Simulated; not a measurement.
input.yaml

```yaml
crystal:
  lattice:
    - [0.0, 1.7124646296, 1.7124646296]
    - [1.7124646296, 0.0, 1.7124646296]
    - [1.7124646296, 1.7124646296, 0.0]
  atoms:
    - { symbol: Ni, position: [0.0, 0.0, 0.0], spin: 0.607 }
hamiltonian:
  xc: lda
  pseudopotentials:
    kind: paw
    paw:
      Ni: "pseudopotentials/Ni.paw"
basis:
  ecutwfc: 420
  fft_grid_basis: typed
kpoints:
  mp_grid: { grid: [16, 16, 16], shift: [0, 0, 0] }
magnetization:
  spin_polarized: true
scf:
  occupations: { method: fermi_dirac, width: 0.01 }
  lower_state_search: "off"
output:
  stress: true
  write_density: true
  write_potential: true
  elf: true
  volumetric_format: npy
```

Terminal output

```
Warning: the record states the generating functional pbe (its physics header spells it `PBE`), which answers neither for hamiltonian.xc's functional nor for the lda family's — results may be inconsistent (PPs are generated against a specific XC)
Engine: dft, aarch64-unknown-linux-gnu
Pseudopotentials: kind: paw
Pseudopotential: Ni, paw, valence charge 18, recommended cutoff 420 eV (normal) 
Functional definition: SPW92
  exchange = slater_x
  correlation = pw_c
Crystal: 1 atoms, lattice volume = 10.044 Å³
Basis set: ecut = 420 eV, 181 PW (Γ)
Bands: 14, of which v1, the nominal top of the filled ones, is band 9 counted from 1 (8 counted from 0)
Symmetry: 48 space group operations
Space group: Fm-3m (ITA 225), of the structure as read, at distance tolerance 2.2e-5 Å
Magnetic group: BNS 225.116 (UNI 1618), of the structure as read, at distance tolerance 2.2e-5 Å
k-points: 145 of 4096
Non-local potential: Ni, projectors of the file, l = 0: 3, l = 1: 2, l = 2: 3, l = 3: 1
PAW form: soft (Blöchl's): semilocal exchange-correlation on the pseudo side does not see the compensation charge
PAW frozen core: Ni, regenerated for the run's functional, and the local potential with it (the file was generated under x = pbe(κ = 0.804, μ = 0.2195149727645171), c = pbe(β = 0.06672455060314922))
PAW one-centre angular grid: Ni, 590 points (default); XC on 64 Gauss nodes
Initial density: superposition of atomic densities (chi_scale 0.1, normalization cell)
Starting moments: Σ|m| = 0.607 μB on 1 of 1 site
Initial wavefunctions: pseudopotential atomic-orbital guess
Functional: x = slater, c = lda
iter 1 solved again at ethr=8.10e-5 eV; its pass at ethr=3.10e-3 eV (dr2=1.46e-2 eV) is discarded
SCF iter   1: F=—  HF=-5773.375086 eV  |F-HF|=—  |Δ(HF+E_count)|=         —  Δρ=2.41e-2 (↑8.67e-3 ↓2.41e-2)  dr2=1.51e-2  dr2_m=1.82e-2  M=0.569 μB ∫|m|=0.590 μB  β_m=1.00  ethr=8.10e-5  ⟨swp⟩=1.2  Hψ=26679  notcnv=0
SCF iter   2: F=—  HF=-5773.370217 eV  |F-HF|=—  |Δ(HF+E_count)|=   4.87e-3  Δρ=1.20e-2 (↑1.20e-2 ↓7.56e-3)  dr2=1.21e-2  dr2_m=1.06e-3  M=0.569 μB ∫|m|=0.610 μB  β_m=1.00  ethr=8.10e-5  ⟨swp⟩=2.7  Hψ=7936  notcnv=0
SCF iter   3: F=—  HF=-5773.372667 eV  |F-HF|=—  |Δ(HF+E_count)|=   2.45e-3  Δρ=6.78e-3 (↑6.78e-3 ↓5.64e-3)  dr2=3.58e-3  dr2_m=1.21e-4  M=0.569 μB ∫|m|=0.616 μB  β_m=1.00  ethr=6.72e-5  ⟨swp⟩=2.2  Hψ=6048  notcnv=0  defer=11
SCF iter   4: F=—  HF=-5773.376628 eV  |F-HF|=—  |Δ(HF+E_count)|=   3.96e-3  Δρ=1.78e-3 (↑1.78e-3 ↓1.10e-3)  dr2=4.28e-4  dr2_m=2.28e-5  M=0.569 μB ∫|m|=0.619 μB  β_m=1.00  ethr=1.99e-5  ⟨swp⟩=2.9  Hψ=8860  notcnv=0  defer=11
SCF iter   5: F=—  HF=-5773.378324 eV  |F-HF|=—  |Δ(HF+E_count)|=   1.70e-3  Δρ=1.34e-3 (↑1.34e-3 ↓6.51e-4)  dr2=2.17e-4  dr2_m=1.22e-5  M=0.569 μB ∫|m|=0.621 μB  β_m=1.00  ethr=2.38e-6  ⟨swp⟩=1.5  Hψ=4320  notcnv=0  defer=11
SCF iter   6: F=—  HF=-5773.379260 eV  |F-HF|=—  |Δ(HF+E_count)|=   9.36e-4  Δρ=6.61e-4 (↑6.61e-4 ↓1.86e-4)  dr2=3.49e-5  dr2_m=6.40e-6  M=0.569 μB ∫|m|=0.623 μB  β_m=1.00  ethr=1.21e-6  ⟨swp⟩=1.5  Hψ=4765  notcnv=0  defer=11
SCF iter   7: F=—  HF=-5773.379756 eV  |F-HF|=—  |Δ(HF+E_count)|=   4.96e-4  Δρ=4.85e-4 (↑4.85e-4 ↓1.61e-4)  dr2=1.84e-5  dr2_m=3.62e-6  M=0.569 μB ∫|m|=0.624 μB  β_m=1.00  ethr=1.94e-7  ⟨swp⟩=2.0  Hψ=4443  notcnv=0  defer=11
SCF iter   8: F=—  HF=-5773.380027 eV  |F-HF|=—  |Δ(HF+E_count)|=   2.70e-4  Δρ=4.19e-4 (↑4.19e-4 ↓1.56e-4)  dr2=1.56e-5  dr2_m=2.20e-6  M=0.569 μB ∫|m|=0.625 μB  β_m=0.30  ethr=1.02e-7  ⟨swp⟩=2.0  Hψ=4394  notcnv=0  defer=11
Mixer restart at iter 8: flushing history
spin-set hold released at iteration 8 (site moments contracting): the magnetisation degrees of freedom join the quasi-Newton model from the next iteration; the mixer history was flushed
SCF iter   9: F=—  HF=-5773.380187 eV  |F-HF|=—  |Δ(HF+E_count)|=   1.60e-4  Δρ=2.86e-4 (↑2.86e-4 ↓1.70e-4)  dr2=1.66e-6  dr2_m=4.05e-6  M=0.569 μB ∫|m|=0.625 μB  β_m=0.65  ethr=8.68e-8  ⟨swp⟩=2.1  Hψ=5439  notcnv=0  defer=11
SCF iter  10: F=—  HF=-5773.380377 eV  |F-HF|=—  |Δ(HF+E_count)|=   1.90e-4  Δρ=8.71e-4 (↑8.71e-4 ↓5.22e-4)  dr2=1.01e-4  dr2_m=3.09e-6  M=0.570 μB ∫|m|=0.627 μB  β_m=0.48  ethr=9.20e-9  ⟨swp⟩=2.9  Hψ=8183  notcnv=0  defer=11
SCF iter  11: F=—  HF=-5773.380354 eV  |F-HF|=—  |Δ(HF+E_count)|=   2.30e-5  Δρ=2.88e-4 (↑1.14e-4 ↓2.88e-4)  dr2=1.59e-6  dr2_m=3.70e-6  M=0.570 μB ∫|m|=0.628 μB  β_m=0.74  ethr=9.20e-9  ⟨swp⟩=2.7  Hψ=8366  notcnv=0  defer=12
iter 12 did not close the SCF: its close was put off for a magnetic moment that had not settled (scf_convergence_deferred on its scf_iter line)
SCF iter  12: F=-5773.380355 eV  HF=-5773.380355 eV  |F-HF|=6.81e-9  |Δ(HF+E_count)|=   7.80e-7  Δρ=2.47e-5 (↑3.69e-6 ↓2.47e-5)  dr2=2.67e-8  dr2_m=1.65e-8  M=0.570 μB ∫|m|=0.628 μB  β_m=0.80  ethr=5.56e-10  ⟨swp⟩=6.3  Hψ=22224  notcnv=0
SCF iter  13: F=-5773.380355 eV  HF=-5773.380355 eV  |F-HF|=2.52e-10  |Δ(HF+E_count)|=   2.50e-8  Δρ=2.74e-6 (↑2.74e-6 ↓2.12e-6)  dr2=8.22e-11  dr2_m=4.91e-10  M=0.570 μB ∫|m|=0.628 μB  ethr=1.49e-10  ⟨swp⟩=4.9  Hψ=20137  notcnv=0
SCF 1 converged in 13 iterations: F = -5773.380355 eV  dr2 = 8.22e-11
SCF converged after 13 iterations
Magnetization: 0.5699 μB (9.2849 up, 8.7151 down)
Absolute magnetization: 0.6287 μB (∫|ρ↑−ρ↓|, with the PAW one-centre terms)
Spin contamination: 0.0034 ħ² per cell (⟨S²⟩ above its minimum at these occupations)
Per-site moments (μB) at R_I (Å): [(0.5956806605954876, 0.9989886655091222)]
Free energy (F): -5773.380355 eV
Harris-Foulkes:  -5773.380355 eV  (|F-HF|=2.52e-10)
Internal energy: -5773.379785 eV  (E = F + TS)
E sigma→0 (E₀):  -5773.380070 eV
Entropy (-TS):   -0.000571 eV (-0.571 meV/atom)
Fermi energy:    19.618370 eV
--- Per-component energies (eV) ---
  E_band       = -257.362787
  E_kinetic    = 284.515181
  E_local      = -3306.188338  (includes V_loc(G=0)·N_el)
  E_nonlocal   = 637.821764
  E_hartree    = 1380.442258
  E_xc         = -85.427897
  E_vxc        = -110.604456  (∫ρ·V_xc dr)
  E_paw        = -1562.196616  (= ΣΔE_a)
  E_vpaw       = -523.791267  (= ΣTr[D̂ρ^β])
  E_aug_tail   = 0.000425  (compensation charges beyond the density's cutoff)
  E_ewald      = -3122.780682
  E_core_change = 0.434120  (= ΣΔE_core)
  E_smearing   = -0.000571  (= −TS)
  E_closure    = 0.000000  (closes the sum)
  Σ components = -5773.380355   (vs F -5773.380355, Δ=0.00e0)
--- Stress (GPa, compression-positive) ---
       -0.634293      -0.000000      -0.000000
        0.000000      -0.634293       0.000000
        0.000000      -0.000000      -0.634293
  P = ⅓ Tr σ = -0.6343 GPa (-6.343 kbar)
--- Band table (eV; the first three rows and the last of 290) ---
  k-point 0 ↑: bands = ["-83.2967", "-43.9349", "-43.9349", "-43.9349", "9.9254", "17.0130", "17.0130", "17.0130", "18.3188", "18.3188", "43.8200", "48.2972", "48.2972", "48.2972"]
  k-point 1 ↑: bands = ["-83.2948", "-43.9465", "-43.9365", "-43.9365", "10.0879", "16.9669", "17.0521", "17.0521", "18.3018", "18.3018", "43.3827", "46.3995", "47.9256", "47.9256"]
  k-point 2 ↑: bands = ["-83.2893", "-43.9795", "-43.9412", "-43.9412", "10.5655", "16.8454", "17.1501", "17.1501", "18.2698", "18.2698", "41.2069", "45.0853", "47.2561", "47.2561"]
  k-point 144 ↓: bands = ["-82.5035", "-43.4346", "-43.4346", "-43.3479", "15.8002", "16.7645", "16.7645", "18.7719", "19.9917", "27.9840", "27.9840", "30.3758", "31.5987", "51.1048"]
```

Command:

```sh
dft run input.yaml --threads 2 --pin off --max-ram 5120MiB --backend cpu --events-out ev --progress --plain --runs-dir out
```

On 2 threads of Arm Neoverse V2 (shared host) this took about 2.3 s of wall time and 4.3 s of CPU time, with 0.27 GiB at the peak.
